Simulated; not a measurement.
An input:

```yaml
crystal:
  lattice:
    - [-2.1849206584, 1.8524714879, 1.459032305]
    - [1.8524714879, -2.1849206584, 1.459032305]
    - [4.189306861, 4.189306861, -2.0679135696]
  atoms:
    - { symbol: Cd, position: [0.8748007456, 0.1251992544, 0.0] }
    - { symbol: Cd, position: [0.8751992544, 0.1248007456, 0.5] }
hamiltonian:
  xc: pbe
  pseudopotentials:
    kind: paw
    paw:
      Cd: "pseudopotentials/Cd.paw"
basis:
  ecutwfc: 420
  fft_grid_basis: typed
kpoints:
  mp_grid: { grid: [22, 22, 10], shift: [0, 0, 0] }
magnetization:
  spin_polarized: false
scf:
  occupations: { method: fermi_dirac, width: 0.1 }
```

and its output:

```
Engine: dft, x86_64-unknown-linux-gnu
Pseudopotentials: kind: paw
Pseudopotential: Cd, paw, valence charge 20, recommended cutoff 420 eV (normal) 
Functional definition: PBE
  parameter kappa = 0.804
  parameter beta = 0.06672455060314922
  exchange = pbe_x(kappa = kappa, mu = beta*pi^2/3)
  correlation = pbe_c(beta = beta)
Crystal: 2 atoms, lattice volume = 46.580 Å³
Basis set: ecut = 420 eV, 915 PW (Γ)
Bands: 24, of which v1, the nominal top of the filled ones, is band 20 counted from 1 (19 counted from 0)
Symmetry: 4 space group operations
Space group: C2/c (ITA 15), of the structure as read, at distance tolerance 3.6e-5 Å
k-points: 1278 of 4840
Non-local potential: Cd, projectors of the file, l = 0: 3, l = 1: 2, l = 2: 2, l = 3: 1
PAW form: soft (Blöchl's): semilocal exchange-correlation on the pseudo side does not see the compensation charge
PAW one-centre angular grid: Cd, 590 points (default); XC on 64 Gauss nodes
Initial density: superposition of atomic densities (neutral atoms: chi_scale 0, normalization atom), corrected by the library's trained network
Initial wavefunctions: pseudopotential atomic-orbital guess
Functional: x = pbe(κ = 0.804, μ = 0.2195149727645171), c = pbe(β = 0.06672455060314922)
SCF iter   1: F=—  HF=-16508.914174 eV  |F-HF|=—  |Δ(HF+E_count)|=         —  Δρ=6.06e-4  dr2=1.79e-4  ethr=1.77e-3  ⟨swp⟩=5.6  Hψ=117082  notcnv=0
SCF iter   2: F=—  HF=-16508.914684 eV  |F-HF|=—  |Δ(HF+E_count)|=   5.10e-4  Δρ=3.97e-4  dr2=8.64e-5  ethr=4.48e-7  ⟨swp⟩=2.5  Hψ=67322  notcnv=0
SCF iter   3: F=—  HF=-16508.914675 eV  |F-HF|=—  |Δ(HF+E_count)|=   8.84e-6  Δρ=9.29e-5  dr2=4.31e-6  ethr=2.16e-7  ⟨swp⟩=2.4  Hψ=48917  notcnv=0
SCF iter   4: F=—  HF=-16508.914675 eV  |F-HF|=—  |Δ(HF+E_count)|=   6.24e-7  Δρ=4.35e-5  dr2=6.23e-7  ethr=1.08e-8  ⟨swp⟩=2.3  Hψ=54084  notcnv=0
iter 5 did not close the SCF: its close was put off for the readings that it lacked (scf_convergence_deferred on its scf_iter line)
SCF iter   5: F=-16508.914675 eV  HF=-16508.914675 eV  |F-HF|=2.09e-8  |Δ(HF+E_count)|=   2.28e-8  Δρ=1.35e-5  dr2=4.86e-8  ethr=1.56e-9  ⟨swp⟩=2.5  Hψ=53797  notcnv=0
SCF iter   6: F=-16508.914675 eV  HF=-16508.914675 eV  |F-HF|=8.44e-10  |Δ(HF+E_count)|=   2.87e-8  Δρ=2.59e-6  dr2=2.96e-9  ethr=1.21e-10  ⟨swp⟩=1.0  Hψ=86148  notcnv=0
SCF 1 converged in 6 iterations: F = -16508.914675 eV  dr2 = 2.96e-9
SCF converged after 6 iterations
Free energy (F): -16508.914675 eV
Harris-Foulkes:  -16508.914675 eV  (|F-HF|=8.44e-10)
Internal energy: -16508.894288 eV  (E = F + TS)
E sigma→0 (E₀):  -16508.904481 eV
Entropy (-TS):   -0.020387 eV (-10.193 meV/atom)
Fermi energy:    13.246473 eV
--- Per-component energies (eV) ---
  E_band       = -838.570595
  E_kinetic    = 1009.191634
  E_local      = -6143.692671  (includes V_loc(G=0)·N_el)
  E_nonlocal   = 64.053466
  E_hartree    = 2876.295517
  E_xc         = -353.955530
  E_vxc        = -443.918964  (∫ρ·V_xc dr)
  E_paw        = -8164.174638  (= ΣΔE_a)
  E_vpaw       = -1076.798712  (= ΣTr[D̂ρ^β])
  E_aug_tail   = 0.000026  (compensation charges beyond the density's cutoff)
  E_ewald      = -5796.612093
  E_smearing   = -0.020387  (= −TS)
  E_closure    = 0.000000  (closes the sum)
  Σ components = -16508.914675   (vs F -16508.914675, Δ=0.00e0)
```

Launched by

```sh
dft run input.yaml --threads 1 --pin off --max-ram 3584MiB --backend cpu --events-out ev --progress --plain --runs-dir out
```

On 1 thread of Intel(R) Xeon(R) Platinum 8259CL CPU @ 2.50GHz (Skylake/Cascade Lake) (shared host) this took about 63 s of wall time and 63 s of CPU time.
